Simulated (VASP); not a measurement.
Runs of VASP 6.6.1 on CaBeBC. It takes space group P3m1 (No. 156, trigonal). The conventional cell has a = 3.309 Å, b = 3.309 Å, c = 5.130 Å, α = 90.00°, β = 90.00°, γ = 120.00°. Around Ca (site symmetry 3m) lie 3 C at 2.59 Å and 3 B at 2.73 Å. Be (site symmetry 3m) is surrounded by 3 C at 1.99 Å and 3 B at 2.10 Å. B (site symmetry 3m) has 1 C at 1.43 Å as nearest neighbours. C (site symmetry 3m) is surrounded by 1 B at 1.43 Å. The cell was built by a generator and needn't be a form met in nature.

```csv
level,gap on the mesh (eV),pressure (GPa),relaxed volume (Å³/atom)
AM05,none,0.0,11.90
BLYP,none,0.0,12.52
revPBE,none,0.0,(b)
vdW-DF-cx,none,0.0,(a)
optB88-vdW,none,0.0,12.11
```

Alike in all rows: task relaxation of cell and atoms; potentials or basis VASP PAW PBE potentials, release 64 (Ca_sv, Be, B, C); no spin polarisation; cell relaxed; k mesh 7 × 7 × 4; cutoff (eV) 600; smearing fermi-dirac 0.05 eV.

Problem. Estimate the missing entries.

Solution. (a) 12.04; (b) 12.46.

Caveats: the PAW data sets were made with another functional, which shifts forces and pressure a little.

A gap of «none» marks a metal or a gap under the smearing width.

Runs at the PBE level aren't shown here.

Wall times with 4 atoms in the input: AM05 cell relaxation, 4.1 min; revPBE cell relaxation, 4.5 min; BLYP cell relaxation, 6.5 min; optB88-vdW cell relaxation, 8.6 min; vdW-DF-cx cell relaxation, 11 min. They ran on one MPI rank of Intel Xeon Platinum 8488C (Sapphire Rapids). This isn't a like-for-like benchmark. The hosts were shared, so the times are rough.
